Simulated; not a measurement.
rocksalt-structured LaSb

The computed numbers are results of r²SCAN, scalar-relativistic (no spin polarisation) in a plane-wave PAW code at 500 eV, 10×10×10 k-mesh, Gaussian smearing of 0.05 eV; PAW files: the program's generated set soft_2.

Space group Fm-3m (No. 225). a = 6.561 Å, b = 6.561 Å, c = 6.561 Å, α = 90.00°, β = 90.00°, γ = 90.00°
| atom | site | symmetry | x | y | z |
| --- | --- | --- | --- | --- | --- |
| La | 4b | m-3m | 0.5000 | 0.0000 | 0.0000 |
| Sb | 4a | m-3m | 0.0000 | 0.0000 | 0.0000 |

The start was a prototype's sites filled with these elements; the Crystallography Open Database holds the compound in this structure.

Cell and atoms are those of this level's equilibrium.

The run used a cell of 2 atoms; the mesh refers to it.

| Property | Result |
| --- | --- |
| Volume | 35.30 Å³/atom |
| Band gap | zero (semimetal) |
| Density of states at the Fermi level | about 0.03 states/(eV·atom) (so small a value isn't resolved on this mesh) |
| Bader charges | La 1.62; Sb -1.62 e |
| f electrons (orthogonalised atomic orbitals) | La 0.17 |
| Formation energy from the elements (0 K, uncorrected) | -1.53 eV/atom |
| Bulk modulus (Birch–Murnaghan) | 55 GPa |
| Pressure derivative B0′ | 4.2 |

Bader charges against formal ones: La +1.62 (+3), Sb −1.62 (−3). The cations give up 54 % of the formal charge; Bader charges stay under formal ones because the anions' density reaches into the cations' basins, the more so the higher the formal charge and the softer the anion.

Formal charges La³⁺, Sb³⁻ balance and leave closed shells on every ion, yet the run finds no gap: the anions' valence bands overlap the cations' empty bands by 0.2 eV on the mesh. Semilocal functionals make gaps too small, by up to about 1 eV in such compounds, so the real crystal may have a narrow gap or be a semimetal.

**The experiment.** The Crystallography Open Database holds a cell as deposited of cubic LaSb (space group Fm-3m), temperature not stated (1990): a = 6.490 Å, 34.17 Å³/atom.

**Against experiment.** r²SCAN gives 6.561 Å and 35.30 Å³/atom, +3.3 % in volume (+1.1 % in length) from the database's cell. The static lattice lacks zero-point motion and thermal expansion, roughly 0.6 to 1.6 % in volume at 300 K (room temperature assumed) by Grüneisen's rule, γ·3k_BT/(B0·V0) with γ of 1 to 2.5, so this level's own overestimate is larger than the figure, nearer 3.9 to 4.9 %.

For elements this heavy, spin–orbit coupling would shift levels and gaps; it isn't included here.

Time and hardware: 6 of the runs behind this (r2SCAN single point; inputs of 2 atoms) needed 2.9 to 15 s of wall time each (median 4 s), on 2 threads of Intel Xeon Platinum 8488C (Sapphire Rapids). Launch command: `dft run input.yaml --threads 2 --pin off --max-ram 3072MiB --backend cpu --events-out ev --progress --plain --runs-dir out`. The hosts were shared with other jobs. The program was a development build.
